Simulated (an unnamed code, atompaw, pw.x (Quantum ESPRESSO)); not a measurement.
**From atom to crystal: PAW (atompaw) potential for hydrogen**

```json
{"Element": "hydrogen (H)", "Generator": "atompaw 4.2.0.5", "Type": "PAW", "Functional": "PBE", "Relativity": "scalar-relativistic", "Frozen core": "none", "Valence charge": "1", "Reference configuration": "1s1", "Partial waves": "1s (bound): rc 1.30 bohr; 1s channel at 0.95 Ry: rc 1.30 bohr; 2p channel at -0.2 Ry: rc 1.30 bohr", "Local potential": "ultrasoft scheme with l = 2 at 0 Ry, radius 1.05 bohr", "Core correction": "none", "Augmentation charge": "sinc compensation charge, radius 1.25 bohr; PAW radius 1.30 bohr; waves and projectors: custom rrkj vanderbiltortho"}
```

Atomic tests: cutoffs needed: 15 Ry and 21 Ry (the cutoffs (Ry, on a coarse ladder) from which the occupation-weighted sum of valence levels, in a spherical-Bessel basis at the reference potential, stays within 10 and 1 mRy of its value at 400 Ry); ghost test: no extra level below or beside the all-electron valence levels (s, p, d, f tested) (spherical-Bessel basis up to 400 Ry, 20 bohr box); lowest eigenvalue of the overlap operator: 0.72 (p channel).

Crystal test: sc H in pw.x 7.5, no spin, 18³ k-points, Fermi–Dirac smearing 0.01 Ry, cutoffs 40/400 Ry. The reference is all-electron LAPW (unnamed code) with the same functional, mesh and smearing; V0 and B0 come from Birch–Murnaghan fits to the pressures at five volumes. Errors are pseudo minus all-electron; Δ is the rms difference of the E(V) curves that follow from these fits, minima aligned, over ±6 % about the mean V0. Mesh and smearing are coarse, so the numbers serve the comparison and aren't converged zero-temperature values; the lattice is a test structure that the element need not adopt.

All-electron: a0 = 1.457 Å (V0 = 3.09 Å³/atom), B0 = 101.5 GPa.

Question: How far does the potential miss the all-electron equation of state?

Answer: mean pressure error (GPa): -0.11; a0 (Å): 1.456; a0 error (%): -0.03; B0 error (%): -0.2; Δ (meV/atom): 0.1.

| V (Å³/atom) | P all-electron (GPa) | P pseudo (GPa) |
| --- | --- | --- |
| 2.904 | 6.98 | 6.84 |
| 2.981 | 3.90 | 3.78 |
| 3.057 | 1.13 | 1.02 |
| 3.133 | -1.36 | -1.46 |
| 3.210 | -3.61 | -3.69 |

Question: At the middle volume, how do free energy and pressure move when the wave cutoff is lowered (ecutrho held at 400 Ry)?

Answer:

| cutoff (Ry) | shift of F (meV/atom) | shift of P (GPa) |
| --- | --- | --- |
| 18 | +31.8 | -5.07 |
| 24 | +7.2 | -1.68 |
| 32 | +0.7 | -0.22 |

The run at the middle volume (220 k-points, 5 iterations) took about 2 s on one core of a shared host (Intel(R) Xeon(R) Platinum 8559C, 192 threads, 1488 GiB, load 95).
